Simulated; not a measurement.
Level of theory: DFT PBE, scalar-relativistic, plane waves, PAW. Cutoff 420 eV, Γ-centred meshes of about 0.25 Å⁻¹ or finer for metals and 0.3 Å⁻¹ for insulators (2π included), Gaussian smearing. No spin polarisation.

Relaxed structures of SrAlO, with energies over the first row. Coordination counts O atoms around Al and Sr (those within 1.25 times the shortest such distance or 1.15 times the sum of covalent radii, 1.27 where that leaves under three; the shortest distance is added where it exceeds 1.18 times the sum of covalent radii).

```
#    form               sites  V (Å³/atom)           coordination  ΔE (meV/atom)
1    Pnma  Sr 4c; Al 4c; O 4c         23.7             Sr 3, Al 1              0
2  P4/nmm  Sr 2c; Al 2a; O 2c         21.5  Sr 5, Al 4 from 4.1 Å            312
```

A further structure, relaxed alike:

Space group P4_2/mmc (No. 131). a = 3.879 Å, b = 3.879 Å, c = 7.566 Å, α = 90.00°, β = 90.00°, γ = 90.00°
```tsv
atom	site	symmetry	x	y	z
Sr	2e	-4m2	0.0000	0.0000	0.7500
Al	2b	mmm.	0.5000	0.5000	0.5000
O	2c	mmm.	0.5000	0.0000	0.5000
```

Q: Place it among the others.

A: It falls between rows 1 and 2, 190 meV/atom above row 1, with space group P4_2/mmc (No. 131) and 19.0 Å³/atom. Counting O atoms around Al and Sr, this cell has Sr 4, Al 2 and row 1 has Sr 3, Al 1. Sr has 4 O at 2.71 Å, 8 Al at 3.33 Å and 6 Sr at 3.78–3.88 Å; Al has 2 O at 1.94 Å, 8 Sr at 3.33 Å and 6 Al at 3.78–3.88 Å; O is surrounded by 2 Al at 1.94 Å and 4 Sr at 2.71 Å.

Trial moments fell under 0.15 μB along the way in Pnma, P4_2/mmc and P4/nmm; another start might hold them. With atoms moved at random, row 1 came back. Row 2 and the further cell had no clear such test and can be saddle points.

Wall-clock times, where recorded: PBE single point (6 runs, 6 to 12 atoms), 6.1 to 34 s each on one thread; PBE cell relaxation (3 runs, 6 to 12 atoms), 28 s to 5.5 min each on one thread; PBE phonon run, 7.1 min on 3 threads. They ran on Intel Xeon 6975P-C (Granite Rapids). Launch command of the longest: `dft run input.yaml --threads 3 --pin off --max-ram 7680MiB --backend cpu --events-out ev --progress --plain --runs-dir out`. Each time covers all that its run computed. The hosts were shared with other jobs. The program was a development build.
